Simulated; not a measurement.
The calculation used DFT PBE, scalar-relativistic, plane waves, PAW. Settings: cutoff 420 eV, Γ-centred meshes spaced at most about 0.3 Å⁻¹, and about 0.25 Å⁻¹ or finer for metals (2π included), Gaussian smearing. No spin polarisation.

These are static total energies at zero pressure.

Problem. Order these relaxed structures of Ge5As by energy, lowest first, with the energy over the lowest of them.
A. Space group R-3m (No. 166), trigonal, a = 5.407 Å, c = 14.923 Å. Ge on a site of symmetry 3m has 6 Ge at 3.00–3.13 Å, 3 As at 3.12 Å and 6 Ge at 3.62 Å; Ge on a site of symmetry 2/m has 4 Ge at 2.70 Å, 2 As at 2.94 Å, 2 Ge at 3.00 Å and 4 Ge at 3.62 Å; As is surrounded by 6 Ge at 2.94 Å and 6 Ge at 3.12 Å.
B. Space group P6/mmm (No. 191), hexagonal, a = 5.298 Å, c = 5.187 Å. Around Ge on a site of symmetry -6m2 lie 9 Ge at 3.01–3.06 Å and 3 As at 3.06 Å; Ge on a site of symmetry mmm has 4 Ge at 2.65 Å and 4 Ge at 3.01 Å; around As lie 6 Ge at 3.06 Å and 12 Ge at 3.71 Å.
C. Space group P6/mmm (No. 191), hexagonal, a = 8.990 Å, c = 2.528 Å. Around Ge on a site of symmetry -6m2 lie 5 Ge at 2.53–2.60 Å; around Ge on a site of symmetry mmm lie 4 Ge at 2.53–2.60 Å; around As lie 2 As at 2.53 Å.
D. Space group F-43m (No. 216), cubic, a = 9.350 Å. Ge on a site of symmetry -43m has 12 Ge at 3.97 Å and 4 As at 4.05 Å (long against covalent radii, as for large ions); Ge on a site of symmetry 3m is surrounded by 1 As at 2.46 Å, 3 Ge at 2.60 Å and 6 Ge at 3.97–4.01 Å; As is surrounded by 4 Ge at 2.46 Å and 4 Ge at 4.05 Å.
E. Space group F-43m (No. 216), cubic, a = 7.847 Å. Ge on a site of symmetry 3m has 6 Ge at 2.77–2.78 Å, 3 As at 3.25 Å and 3 Ge at 3.25 Å; Ge on a site of symmetry -43m has 12 Ge at 3.25 Å and 4 As at 3.40 Å; As is surrounded by 16 Ge at 3.25–3.40 Å.

Solution. A (0 meV/atom), E (46 meV/atom), B (57 meV/atom), C (240 meV/atom), D (506 meV/atom). Counting Ge atoms around As (those within 1.25 times the shortest such distance or 1.15 times the sum of covalent radii; a plus sign parts nearer from farther groups; the shortest distance is added where it exceeds 1.18 times the sum of covalent radii): A has As 12 from 2.9 Å; E has As 16 from 3.3 Å; B has As 6+12 from 3.1 Å; C has As 6+18 from 4.5 Å; D has As 4. C holds Ge–Ge bonds in all directions (shortest 2.53 Å) and As–As chains (shortest 2.53 Å); D holds Ge–Ge units of three or more atoms (shortest 2.60 Å) (bonds between like non-metal atoms; other contacts aren't counted). All come from invented guesses. Even the lowest of the cells shown lies +0.43 eV/atom against the elements.

For metals, differences of a few meV/atom aren't resolved. Cells relaxed within their symmetry can be saddle points. Some types were kept out of the candidates beforehand, so the set may lack a known form.
